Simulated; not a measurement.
Method: DFT PBE, scalar-relativistic, plane waves, PAW, and for the lanthanide a 4f-in-core norm-conserving potential. All cells share a 770 eV cutoff and Γ-centred k meshes spaced at most about 0.3 Å⁻¹ (about 0.25 or finer for metals, 2π included). No spin polarisation.

Each guess is relaxed in cell and atoms at zero pressure, on a coarse mesh first where it starts far from rest and then on a converged one. The steps can't lower the symmetry of the start, but it can rise. Energies are static (0 K, no zero-point motion).

Two unrelaxed guesses for Sr₄Er:

A.

Space group R-3m:H (No. 166). a = 6.325 Å, b = 6.325 Å, c = 12.175 Å, α = 90.00°, β = 90.00°, γ = 120.00°
| atom | site | symmetry | x | y | z |
| --- | --- | --- | --- | --- | --- |
| Sr | 9e | .2/m | 0.1667 | 0.3333 | 0.3333 |
| Sr | 3a | -3m | 0.0000 | 0.0000 | 0.0000 |
| Er | 3b | -3m | 0.3333 | 0.6667 | 0.1667 |

B.

Space group P6/mmm (No. 191). a = 5.783 Å, b = 5.783 Å, c = 5.759 Å, α = 90.00°, β = 90.00°, γ = 120.00°
```tsv
atom	site	symmetry	x	y	z
Sr	3g	mmm	0.5000	0.0000	0.5000
Sr	1b	6/mmm	0.0000	0.0000	0.5000
Er	1a	6/mmm	0.0000	0.0000	0.0000
```

Question: Which guess leads to the lower structure, and by how much?

Answer: A ends lower, by 0.34 eV/atom. A: R-3m at 28.1 Å³/atom → R-3m at 56.7 Å³/atom; B: P6/mmm at 33.4 Å³/atom → P6/mmm at 72.0 Å³/atom. Counting all near atoms (those within 1.25 times the shortest distance at each site; a plus sign parts nearer from farther groups; a slash parts the counts of unlike sites), the end of A has Sr 2/12+6, Er 6 and the end of B has Sr 6/2+6, Er 2. End of A. Conventional cell: a = 8.971 Å, c = 12.206 Å. Around Sr on a site of symmetry 2/m lie 2 Er at 3.29 Å, 6 Sr at 4.49 Å and 6 Sr at 4.82 Å; Sr on a site of symmetry -3m has 6 Sr at 4.49 Å and 6 Sr at 4.82 Å; Er is surrounded by 6 Sr at 3.29 Å. End of B. Conventional cell: a = 8.011 Å, c = 6.474 Å. Around Sr on a site of symmetry mmm lie 6 Sr at 4.01 Å; Sr on a site of symmetry 6/mmm is surrounded by 2 Er at 3.24 Å and 6 Sr at 4.01 Å; Er is surrounded by 2 Sr at 3.24 Å.

Ends held by symmetry can be saddle points. Even the lowest of the cells shown lies +0.60 eV/atom against the elements. Some candidate types were left out of the draw beforehand, so a known form may be missing.

The lanthanide is trivalent by construction, without f bands, f moments or other valences. The reference runs of the other elements, and any phases without the lanthanide, used 420 eV, which shifts energies against them by under 10 meV/atom. The lanthanide's reference is the lowest of its hcp, dhcp and fcc cells.
